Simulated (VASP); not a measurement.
A run of VASP 6.6.1 is set up as follows.

File INCAR:

```
SYSTEM = B16N17
PREC = Accurate
ENCUT = 520
EDIFF = 1E-6
ISMEAR = -1
SIGMA = 0.02
LREAL = Auto
LASPH = .TRUE.
NELM = 150
ALGO = Normal
ISIF = 2
LWAVE = .FALSE.
LCHARG = .FALSE.
ISPIN = 2
MAGMOM = 0 0 0 0 0 0 0 0 0 0 0 0 0 0 0 0 0 0 0 0 0 0 0 0 0 0 0 0 0 0 0 0 1
LORBIT = 11
GGA = PS
NBANDS = 92
```

File KPOINTS:

```
regular mesh
0
G
  1 1 1
  0 0 0
```

Contents of POSCAR:

```
B16N17
1.0
   10.0400000000      0.0000000000      0.0000000000
   -5.0200000000      8.6948950000      0.0000000000
    0.0000000000      0.0000000000     13.0000000000
B N
16 17
Direct
    0.0093136398     -0.0089822821      0.0781384615
    0.0048086899      0.2429241526      0.0811000000
    0.0055931456      0.5004890801      0.0696000000
    0.0027976490      0.7486231864      0.0736923077
    0.2466861252     -0.0160899010      0.0507230769
    0.2544025279      0.2447413108      0.0732384615
    0.2475224889      0.4946465714      0.0939538462
    0.2512373392      0.7465185031      0.0704153846
    0.4927701094     -0.0133641637      0.0542307692
    0.5026273340      0.2437407237      0.0578000000
    0.4942953893      0.4904832088      0.0903923077
    0.5011191448      0.7501068156      0.0894769231
    0.7734533467      0.0172054982      0.0727923077
    0.7686411488      0.2566448474      0.0561615385
    0.7583049583      0.5190401954      0.0806076923
    0.7602295005      0.7652996385      0.0797153846
    0.1746975416      0.0750325335      0.0751230769
    0.1707052040      0.3239602088      0.0709307692
    0.1658449182      0.5814906333      0.0816307692
    0.1691156308      0.8319364409      0.0546846154
    0.4176504031      0.0917549896      0.0410384615
    0.4169388415      0.3283995954      0.0780923077
    0.4163784032      0.5872986390      0.1047153846
    0.4072922340      0.8176521971      0.0604692308
    0.6663990854      0.0788738679      0.0535846154
    0.6823963473      0.3421432921      0.0683769231
    0.6630566051      0.5860335289      0.0957692308
    0.6708866447      0.8340641261      0.0736769231
    0.9300728730      0.0799664631      0.0780230769
    0.9222911116      0.3310563267      0.0799384615
    0.9207865955      0.5853779718      0.0717307692
    0.9321228780      0.8434489433      0.0927461538
    0.1296125727      0.2740458625      0.3033538462
```

Potentials or basis: VASP PAW PBE potentials, release 64 (B, N).

Run with:

```sh
$ cat potpaw_PBE.64/B/POTCAR potpaw_PBE.64/N/POTCAR > POTCAR
$ mpirun -np 1 vasp_gam > vasp.out
```

Question: Predict the net moment.

Answer: 3.00 μB per cell.

Question: What does it give for the band gap on the k mesh?

Answer: 2.06 eV, direct.

Forces on the atoms (eV/Å):
```
B    0.229  6.683  0.216
B    0.572  1.636 -0.925
B   -1.534 -1.067  1.310
B    0.653  1.070  0.075
B    0.016  7.665  0.824
B    0.495 -1.668  0.184
B    0.786  0.346 -1.413
B   -2.239 -1.486 -0.849
B    0.603  3.214 -1.182
B    1.096  5.364  1.444
B   -0.004  2.867  0.882
B    0.924 -0.123 -1.656
B   -4.783 -5.030 -1.086
B   -5.521 -2.024  1.347
B    0.009 -4.885 -0.306
B    0.476 -3.622  2.160
N   -0.955  0.431 -1.049
N   -1.601  2.550  1.551
N    1.135 -0.469  0.276
N    0.576 -5.115  0.633
N    2.553 -7.662 -0.020
N    1.314  0.191 -0.565
N    0.696 -3.001 -0.314
N    2.452  3.885  1.065
N    1.817  1.463  0.685
N   -1.831 -0.849 -0.991
N    1.511  1.791 -1.269
N   -1.036  2.916  0.577
N   -0.207  0.985  0.157
N    2.846  0.878 -0.754
N    0.493  0.932 -0.056
N   -1.536 -7.867 -0.934
N   -0.005  0.000 -0.014
```

Caveat: the PAW data sets were made with another functional, which shifts forces and pressure a little.

Cost: the PBEsol single point behind this (33 atoms in its input) took 12 min of wall time on one MPI rank of Intel Xeon Platinum 8488C (Sapphire Rapids). The host was shared, so the time is rough.
